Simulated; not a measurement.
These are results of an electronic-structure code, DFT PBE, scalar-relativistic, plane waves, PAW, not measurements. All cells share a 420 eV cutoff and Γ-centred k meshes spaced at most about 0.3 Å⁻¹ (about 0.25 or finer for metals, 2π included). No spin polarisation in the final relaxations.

All energies are static (0 K, no zero-point motion).

Two relaxed structures of HfBiH₂:

1.

Space group P4/mmm (No. 123). a = 3.012 Å, b = 3.012 Å, c = 6.501 Å, α = 90.00°, β = 90.00°, γ = 90.00°
```json
{"atom": "Hf", "site": "1b", "symmetry": "4/mmm", "x": "0.0000", "y": "0.0000", "z": "0.5000"}
{"atom": "Bi", "site": "1a", "symmetry": "4/mmm", "x": "0.0000", "y": "0.0000", "z": "0.0000"}
{"atom": "H", "site": "2h", "symmetry": "4mm", "x": "0.5000", "y": "0.5000", "z": "0.3594"}
```

2.

Space group P6_3/mmc (No. 194). a = 3.467 Å, b = 3.467 Å, c = 10.777 Å, α = 90.00°, β = 90.00°, γ = 120.00°
```tsv
atom	site	symmetry	x	y	z
Hf	2a	-3m.	0.0000	0.0000	0.5000
Bi	2d	-6m2	0.6667	0.3333	0.2500
H	4f	3m.	0.3333	0.6667	0.4645
```

Problem. Which is lower in energy, and by how much?

Solution. Cell 2 is lower, by 0.30 eV/atom. Cell 1 has space group P4/mmm (No. 123), 14.7 Å³/atom and no gap on its mesh; cell 2 has space group P6_3/mmc (No. 194), 14.0 Å³/atom and no gap. Counting H atoms around Bi and Hf (those within 1.25 times the shortest such distance or 1.15 times the sum of covalent radii; the shortest distance is added where it is long for a bond), cell 1 has Hf 8, Bi 8 from 3.2 Å and cell 2 has Hf 6, Bi 8 from 3.1 Å. The denser one is the lower, and pressure would at first widen the difference. In cell 1, around Hf lie 8 H at 2.32 Å, 4 Hf at 3.01 Å and 2 Bi at 3.25 Å; around Bi lie 4 Bi at 3.01 Å, 8 H at 3.16 Å and 2 Hf at 3.25 Å; H is surrounded by 1 H at 1.83 Å, 4 Hf at 2.32 Å, 4 H at 3.01 Å and 4 Bi at 3.16 Å. In cell 2, around Hf lie 6 H at 2.04 Å and 6 Bi at 3.36 Å; Bi is surrounded by 8 H at 3.06–3.08 Å, 6 Hf at 3.36 Å and 6 Bi at 3.47 Å; around H lie 3 Hf at 2.04 Å, 3 H at 2.14 Å and 4 Bi at 3.06–3.08 Å. Both come from invented guesses.

Spin–orbit coupling, which can matter for Bi and Hf, is left out. With hydrogen, zero-point motion can shift such differences by 10 meV/atom or more. A magnetic state wasn't ruled out in cells without spin, among them P4/mmm. Cells relaxed within their symmetry can be saddle points.

Timing: of two of the runs behind this (PBE cell relaxation; inputs of 4 to 8 atoms), the shorter took 1.8 min of wall time and the longer 1.9 min, on one thread of Arm Neoverse V1. Launch command: `dft run input.yaml --threads 1 --pin off --max-ram 2560MiB --backend cpu --events-out ev --progress --plain --runs-dir out`. The hosts were shared, so the times are rough. The program was a development build.
